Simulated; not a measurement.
NaPF6: single run

input.yaml:

```yaml
crystal:
  lattice:
    - [0.03420835, 3.72085769, 3.73638201]
    - [3.66844723, -0.03931995, 3.80991032]
    - [3.69616779, 3.82210656, -0.06704051]
  atoms:
    - { symbol: Na, position: [0.52014, 0.486503, 0.489954] }
    - { symbol: F, position: [0.805074, 0.207596, 0.180058] }
    - { symbol: F, position: [0.222046, 0.775436, 0.204874] }
    - { symbol: F, position: [0.215275, 0.802945, 0.795945] }
    - { symbol: F, position: [0.792788, 0.186525, 0.817107] }
    - { symbol: F, position: [0.185875, 0.199167, 0.805889] }
    - { symbol: F, position: [0.801355, 0.802129, 0.198056] }
    - { symbol: P, position: [0.003157, 0.990987, 0.007021] }
kpoints:
  mp_grid: { grid: [4, 4, 4], shift: [0.5, 0.5, 0.5] }
magnetization:
  noncollinear: true
  spin_orbit: true
scf:
  occupations: { method: fermi_dirac, width: 0.0352 }
hamiltonian:
  pseudopotentials: { kind: paw_fr }
  xc: r2scan
basis:
  ecutwfc: 500
  ecutrho_ratio: 9
output:
  forces: true
  stress: true
  eigenvalues: true
```

Run with:

```bash
dft run input.yaml --threads 1 --pin off --max-ram 2560MiB --backend cpu --events-out ev --progress --plain --runs-dir out
```

Origin of the cell: a known structure type with other elements, at an estimated volume, so it need not be a known compound.

Output (shortened):

```
Pseudopotentials: kind: paw_fr
Pseudopotential: Na, paw_fr, valence charge 9, recommended cutoff 500 eV (meta_gga), Na.paw#standard-fr
Pseudopotential: F, paw_fr, valence charge 7, recommended cutoff 500 eV (meta_gga), F.paw#standard-fr
Pseudopotential: P, paw_fr, valence charge 5, recommended cutoff 500 eV (meta_gga), P.paw#standard-fr
Functional definition: r2SCAN
  exchange = r2scan_x(k0 = k0, k1 = k1, a1 = a1)
  correlation = r2scan_c
non-collinear run that drives no moment, with spin-orbit: no starting moment large enough to seed its density (crystal.atoms[].spin), no starting occupations that ask for one, no magnetisatio […]
Crystal: 8 atoms, lattice volume = 105.746 Å³
Basis set: ecut = 500 eV, 2701 PW (Γ), exchange–correlation on 240×240×240 points (64 copies of the dense FFT grid, shifted against one another)
Bands: 72, of which v1, the nominal top of the filled ones, is band 56 counted from 1 (55 counted from 0)
[… 13 lines left out …]
Initial density: superposition of atomic densities (chi_scale 0.1, normalization cell, long waves kept (reshape's long-wave potential 0.05 eV rms))
Functional: x = r2scan, c = r2scan; τ floored in thin density (d = 2e-4 eV/Å³)
SCF iter   1: F=—  HF=-7111.965440 eV  Δρ=9.84e-2  dr2=8.36e0  dr2_τ=2.01e-1  dr2_m=0.00e0 (ungated)  |M|=0.00e0 ∫|m|=0.00e0 μB  defer=99
SCF iter   2: F=—  HF=-7110.397523 eV  Δρ=6.01e-2  dr2=3.46e0  dr2_τ=4.73e-2  dr2_m=0.00e0 (ungated)  |M|=0.00e0 ∫|m|=0.00e0 μB  defer=326
SCF iter   3: F=—  HF=-7109.358476 eV  Δρ=1.35e-2  dr2=2.05e-1  dr2_τ=2.91e-3  dr2_m=0.00e0 (ungated)  |M|=0.00e0 ∫|m|=0.00e0 μB  defer=326
SCF iter   4: F=—  HF=-7109.310801 eV  Δρ=3.93e-3  dr2=1.23e-2  dr2_τ=4.51e-4  dr2_m=0.00e0 (ungated)  |M|=0.00e0 ∫|m|=0.00e0 μB  defer=326
SCF iter   5: F=—  HF=-7109.311708 eV  Δρ=1.04e-3  dr2=9.79e-4  dr2_τ=3.01e-5  dr2_m=0.00e0 (ungated)  |M|=0.00e0 ∫|m|=0.00e0 μB  defer=328
SCF iter   6: F=—  HF=-7109.312812 eV  Δρ=4.35e-4  dr2=1.22e-4  dr2_τ=3.32e-6  dr2_m=0.00e0 (ungated)  |M|=0.00e0 ∫|m|=0.00e0 μB  defer=340
SCF iter   7: F=—  HF=-7109.312884 eV  Δρ=1.27e-4  dr2=1.10e-5  dr2_τ=2.86e-7  dr2_m=0.00e0 (ungated)  |M|=0.00e0 ∫|m|=0.00e0 μB  defer=340
SCF iter   8: F=—  HF=-7109.313037 eV  Δρ=2.56e-5  dr2=6.15e-7  dr2_τ=1.57e-8  dr2_m=0.00e0 (ungated)  |M|=0.00e0 ∫|m|=0.00e0 μB  defer=340
SCF iter   9: F=-7109.313041 eV  HF=-7109.313041 eV  Δρ=9.33e-6  dr2=4.85e-8  dr2_τ=1.36e-9  dr2_m=0.00e0 (ungated)  |M|=0.00e0 ∫|m|=0.00e0 μB
SCF 1 converged in 9 iterations: F = -7109.313041 eV  dr2 = 4.85e-8
SCF converged after 9 iterations
Magnetization: |M| = 0.0000 μB,  M = (+0.0000, +0.0000, +0.0000) μB
Absolute magnetization: 0.0000 μB (∫|m|)
  site 0: m = (+0.0000, +0.0000, +0.0000) μB, |m| = 0.0000 μB  (R = 0.89 Å)
  site 1: m = (+0.0000, +0.0000, +0.0000) μB, |m| = 0.0000 μB  (R = 0.59 Å)
  site 2: m = (+0.0000, +0.0000, +0.0000) μB, |m| = 0.0000 μB  (R = 0.65 Å)
  site 3: m = (+0.0000, +0.0000, +0.0000) μB, |m| = 0.0000 μB  (R = 0.60 Å)
  site 4: m = (+0.0000, +0.0000, +0.0000) μB, |m| = 0.0000 μB  (R = 0.63 Å)
  site 5: m = (+0.0000, +0.0000, +0.0000) μB, |m| = 0.0000 μB  (R = 0.62 Å)
  site 6: m = (+0.0000, +0.0000, +0.0000) μB, |m| = 0.0000 μB  (R = 0.61 Å)
  site 7: m = (+0.0000, +0.0000, +0.0000) μB, |m| = 0.0000 μB  (R = 0.59 Å)
Free energy (F): -7109.313041 eV
Harris-Foulkes:  -7109.313041 eV  (|F-HF|=6.08e-8)
Internal energy: -7109.313041 eV  (E = F + TS)
E sigma→0 (E₀):  -7109.313041 eV
Fermi energy:    3.545730 eV
--- Per-component energies (eV) ---
  E_band       = -674.516866
  E_kinetic    = 1487.710134
  E_local      = -6345.158538  (includes V_loc(G=0)·N_el)
  E_nonlocal   = 587.060799
  E_hartree    = 2426.216213
  E_xc         = -578.616383
  E_vxc        = -830.076480  (∫ρ·V_xc dr)
  E_paw        = -2069.046981  (= ΣΔE_a)
  E_vpaw       = -486.950915  (= ΣTr[D̂ρ^β])
  E_aug_tail   = -0.000042  (compensation charges beyond the density's cutoff)
  E_vtau       = 60.467055  (kinetic-family band-sum trace: ∫τ·v_τ [+ j·A + Jᵃ·Aᵃ] dr)
  E_ewald      = -2617.171306
  E_core_change = -0.306937  (= ΣΔE_core)
  E_smearing   = -0.000000  (= −TS)
  Σ components = -7109.313041   (vs F -7109.313041, Δ=0.00e0)
--- Forces (eV/Å), atoms counted from 1 ---
  atom   1  Na     0.299073     0.166791    -0.161864
  atom   2  F     10.473907     1.369372    -0.803152
  atom   3  F      0.690831     2.237467     0.321144
  atom   4  F     -7.911124     0.205581    -0.568795
  atom   5  F     -0.805837    -6.715666    -0.513224
  atom   6  F     -0.364797     0.934945     7.562213
  atom   7  F     -0.188628     0.628397    -6.337336
  atom   8  P     -2.193517     1.173108     0.500978
  max |Σ_I F_I| component: 9.24e-5 eV/Å
--- Stress (GPa, compression-positive) ---
       41.668870       2.154355      -0.252692
        2.154355      20.354985       1.275077
       -0.252691       1.275077      30.428910
  P = ⅓ Tr σ = 30.8176 GPa (308.176 kbar)
```

Caveats: the given cell is far from equilibrium, with atoms too close or a volume far off.

Time: 2.5 min on 1 thread of Arm Neoverse V2, with other jobs on the host, peak memory 2 GiB, from the program's own first density.
